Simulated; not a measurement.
**Is this SrBr₂ structure a true minimum?**

The structure comes from a generated guess, relaxed at this level; another structure or a mixture of phases may lie lower.

Computed with DFT PBE, scalar-relativistic, plane waves, PAW. Plane waves to 420 eV, a k mesh through Γ of 6×6×4 on the computed 6-atom cell and Gaussian smearing (0.02 eV); no spin polarisation.

The cell below (6 atoms, space group P4/nmm (No. 129)) is relaxed within its symmetry.

```
Sr Br
1.0
     5.02904    0.00000    0.00000
     0.00000    5.02904    0.00000
     0.00000    0.00000    7.83606
Sr Br
2 4
Direct
  0.00000 0.50000 0.76153
  0.50000 0.00000 0.23847
  0.00000 0.00000 0.00000
  0.50000 0.50000 0.00000
  0.00000 0.50000 0.37508
  0.50000 0.00000 0.62492
```

For the test a repeat of it with 12 atoms (edges 5.03, 5.03, 15.67 Å) was strained at random (σ = 1.5 % a component), the atoms were moved at random (σ = 0.05 Å), and all was relaxed again on a coarse 4×4×1 mesh (in the run’s order of axes) with 0.10 eV smearing, with no symmetry imposed.

Question: Does it come back?

Answer: It doesn't return. The energy falls by 33 meV/atom on that mesh, the volume changes by 8.6 %, and the end has space group Aea2 (No. 41) at a loose tolerance. Relaxed again on a 2×4×4 mesh with 0.02 eV smearing, the new structure lies 33 meV/atom below the first (mesh in the axes of the run's cell; the cell below is made exact in the group named). Space group Aea2 (No. 41), orthorhombic, a = 15.622 Å, b = 7.440 Å, c = 7.406 Å. Around Sr lie 7 Br at 3.04–3.38 Å; Br on its first site has 2 Sr at 3.04–3.07 Å, 2 Sr at 3.35–3.38 Å and 5 Br at 3.67–3.76 Å; Br on its second site has 3 Sr at 3.07–3.20 Å and 2 Br at 3.67–3.84 Å.

```cif
data_structure
_symmetry_space_group_name_H-M 'P 1'
_symmetry_Int_Tables_number 1
_cell_length_a 15.6218
_cell_length_b 5.2489
_cell_length_c 5.2489
_cell_angle_alpha 90.260
_cell_angle_beta 90.000
_cell_angle_gamma 90.000
_cell_volume 430.38
loop_
_atom_site_label
_atom_site_type_symbol
_atom_site_fract_x
_atom_site_fract_y
_atom_site_fract_z
_atom_site_occupancy
Sr1 Sr 0.13249 0.41844 0.16898 1
Sr2 Sr 0.63249 0.66898 0.91844 1
Sr3 Sr 0.86751 0.16898 0.41844 1
Sr4 Sr 0.36751 0.91844 0.66898 1
Br1 Br 0.26723 0.92145 0.16613 1
Br2 Br 0.73277 0.16613 0.92145 1
Br3 Br 0.23277 0.42145 0.66613 1
Br4 Br 0.76723 0.66613 0.42145 1
Br5 Br 0.95443 0.40037 0.92172 1
Br6 Br 0.45443 0.42172 0.90037 1
Br7 Br 0.04557 0.92172 0.40037 1
Br8 Br 0.54557 0.90037 0.42172 1
```

Wall-clock times, where recorded: PBE single point (12 atoms), 11 s; PBE cell relaxation (3 runs, 6 to 12 atoms), 44 s to 6.5 min each. They ran on one thread of Arm Neoverse V1. Launch command: `dft run input.yaml --threads 1 --pin off --max-ram 2048MiB --backend cpu --events-out ev --progress --plain --runs-dir out`. The times give a sense of scale, and aren't a controlled comparison. The hosts were shared, and the program was a development build.
